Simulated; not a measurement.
These are results of an electronic-structure code, DFT PBE, scalar-relativistic, plane waves, PAW, not measurements. Each cell gets a short relaxation within its symmetry: 420 eV, a coarse mesh through Γ, smearing of 0.2 eV, at most 16 steps to 0.08 eV/Å and 0.8 GPa. No spin polarisation. Energies are free energies per atom, good to about 0.1 eV/atom between metallic cells, end volumes are rough, and groups of ends are read at 0.1 Å.

Two trial cells of In₃AuF₃, not yet relaxed:

A.

```
CELL_PARAMETERS angstrom
2.93815 1.69634 5.30383
-2.93815 1.69634 5.30383
0.00000 -3.39268 5.30383
ATOMIC_POSITIONS crystal
In 0.50000 0.50000 0.00000
In 0.00000 0.50000 0.50000
In 0.50000 0.00000 0.50000
Au 0.50000 0.50000 0.50000
F 0.70978 0.70978 0.70978
F 0.29022 0.29022 0.29022
F 0.00000 0.00000 0.00000
```

B.

```
CELL_PARAMETERS angstrom
5.24597 0.00000 0.00000
0.00000 5.24597 0.00000
0.00000 0.00000 5.61987
ATOMIC_POSITIONS crystal
In 0.50000 0.00000 0.67224
In 0.00000 0.50000 0.67224
In 0.00000 0.00000 0.06545
Au 0.50000 0.50000 0.49375
F 0.00000 0.00000 0.53480
F 0.50000 0.00000 0.36274
F 0.00000 0.50000 0.36274
```

Question: Which is lower as given, and which after relaxing?

Answer: As given, B is lower by 1.30 eV/atom. Relaxed, B is lower by 0.32 eV/atom, so the order holds. A goes from R-3m at 22.7 Å³/atom to R-3m at 21.1 Å³/atom and gains 1.67 eV/atom. B goes from P4mm at 22.1 Å³/atom to P4mm at 23.1 Å³/atom and gains 0.69 eV/atom. The closest pair in A goes from In–F at 1.83 Å to In–F at 2.34 Å. The closest pair in B goes from In–F at 1.74 Å to In–F at 2.12 Å. At the end: counting F atoms around Au and In (those within 1.25 times the shortest such distance or 1.15 times the sum of covalent radii; a plus sign parts nearer from farther groups; the shortest distance is added where it is long for a bond; a slash parts the counts of unlike sites), A has In 2, Au 8+6 from 3.5 Å and B has In 1/1+4 from 2.4 Å, Au 12 from 3.9 Å.

Weakly bound directions are ill-defined at this level, which has no dispersion term (P4mm), and this can change margins and order among such cells. These runs have no spin–orbit coupling, which can matter for Au.

Time and hardware: of two of the runs behind this (PBE cell relaxation; inputs of 7 atoms), the shorter took 61 s of wall time and the longer 92 s, on one thread of Arm Neoverse V1. Launch command: `dft run input.yaml --threads 1 --pin off --max-ram 2560MiB --backend cpu --events-out ev --progress --plain --runs-dir out`. The hosts were shared with other jobs. The program was a development build.
